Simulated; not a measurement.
The calculation used DFT PBE, scalar-relativistic, plane waves, PAW. All cells share a 420 eV cutoff and Γ-centred k meshes spaced at most about 0.3 Å⁻¹ (about 0.25 or finer for metals, 2π included). No spin polarisation.

These are static total energies at zero pressure.

Task: Order these relaxed structures of B2RuN3 by energy, lowest first, with the energy over the lowest of them.
1. Space group P3m1 (No. 156), trigonal, a = 2.646 Å, c = 7.473 Å. B on its first site is surrounded by 4 N at 1.54–1.60 Å; B on its second site has 4 N at 1.59–1.62 Å; Ru is surrounded by 3 N at 1.96 Å, 1 N at 2.13 Å and 6 Ru at 2.65 Å; N on its first site has 1 B at 1.54 Å and 3 Ru at 1.96 Å; 2 more sites not described.
2. Space group Cmc2_1 (No. 36), orthorhombic, a = 8.317 Å, b = 4.971 Å, c = 4.442 Å. B has 4 N at 1.58–1.61 Å; around Ru lie 4 N at 2.00–2.09 Å and 2 Ru at 2.55 Å; around N on a site of symmetry 1 lie 3 B at 1.58–1.61 Å and 1 Ru at 2.09 Å; N on a site of symmetry m is surrounded by 2 B at 1.58 Å and 2 Ru at 2.00–2.01 Å.
3. Space group P3m1 (No. 156), trigonal, a = 2.596 Å, c = 10.238 Å. Around B on its first site lie 3 N at 1.50 Å; around B on its second site lie 3 N at 1.50 Å; Ru is surrounded by 3 N at 1.97 Å, 1 N at 2.27 Å and 6 Ru at 2.60 Å; N on its first site has 3 B at 1.50 Å; 2 more sites not described.

Result: 1 (0 meV/atom), 3 (171 meV/atom), 2 (337 meV/atom). Counting N atoms around B and Ru (those within 1.25 times the shortest such distance or 1.15 times the sum of covalent radii, 1.27 where that leaves under three; a plus sign parts nearer from farther groups): cell 1 has B 4, Ru 4; cell 3 has B 3, Ru 3+1; cell 2 has B 4, Ru 4. All come from invented guesses.

Weakly bound directions are ill-defined at this level, which has no dispersion term (P3m1 at 10.0 Å³/atom), and this can change margins and order among such cells. A magnetic state wasn't ruled out in cells without spin, among them P3m1 at 7.6 Å³/atom, P3m1 at 10.0 Å³/atom. Cells relaxed within their symmetry can be saddle points. Some candidate types were left out of the draw beforehand, so a known form may be missing.
